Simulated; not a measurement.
Method: DFT PBE, scalar-relativistic, plane waves, PAW. All cells share a 420 eV cutoff and Γ-centred k meshes spaced about 0.3 Å⁻¹ or finer (0.25 for metals, 2π included). No spin polarisation.

Structures of Tl2SbBr2Cl, relaxed with PBE:

A.

```
Tl Sb Br Cl
1.0
     5.13717    0.00000    0.00000
     0.00000   11.43956    0.00000
     0.00000    0.00000    4.11458
Tl Sb Br Cl
2 1 2 1
Direct
  0.00000 0.50000 0.11015
  0.50000 0.00000 0.36014
  0.50000 0.50000 0.61169
  0.50000 0.30511 0.20481
  0.50000 0.69489 0.20481
  0.00000 0.00000 0.82102
```

B.

```
Tl Sb Br Cl
1.0
     2.05180    1.18461   14.37111
    -2.05180    1.18461   14.37111
     0.00000   -2.36922   14.37111
Tl Sb Br Cl
2 1 2 1
Direct
  0.28380 0.28380 0.28380
  0.71620 0.71620 0.71620
  0.50000 0.50000 0.50000
  0.43531 0.43531 0.43531
  0.56469 0.56469 0.56469
  0.00000 0.00000 0.00000
```

With PBE the energies per atom relative to A are: B −65 meV.

Task: Does r2SCAN, as single points on these cells at 500 eV, keep the order?

Result: The order stays B < A.

```json
{"cell": "A", "group": "Pmm2", "coarse PBE screen (meV/atom, to 10)": "0", "PBE, fine mesh (meV/atom)": "0", "r2SCAN at the PBE cell (meV/atom)": "0", "r2SCAN pressure (GPa)": "-0.7", "gap PBE (eV)": "0.00", "gap r2SCAN (eV)": "0.00"}
{"cell": "B", "group": "R-3m", "coarse PBE screen (meV/atom, to 10)": "-130", "PBE, fine mesh (meV/atom)": "-65", "r2SCAN at the PBE cell (meV/atom)": "-101", "r2SCAN pressure (GPa)": "-0.9", "gap PBE (eV)": "0.00", "gap r2SCAN (eV)": "0.00"}
```

Energies count from A, gaps are read on the mesh, and pressure is positive in compression.

These runs have no spin–orbit coupling, which can matter for Sb and Tl. Cells relaxed within their symmetry can be saddle points.

Wall time of the runs with 6 atoms in the input, where recorded: r2SCAN single point (2 runs), 3.1 to 5.3 min each; PBE cell relaxation (2 runs), 12 to 26 min each. They ran on one thread of Arm Neoverse N1. Launch command: `dft run input.yaml --threads 1 --pin off --max-ram 2560MiB --backend cpu --events-out ev --progress --plain --runs-dir out`. The times give a sense of scale, and aren't a controlled comparison. The hosts were shared, and the program was a development build.
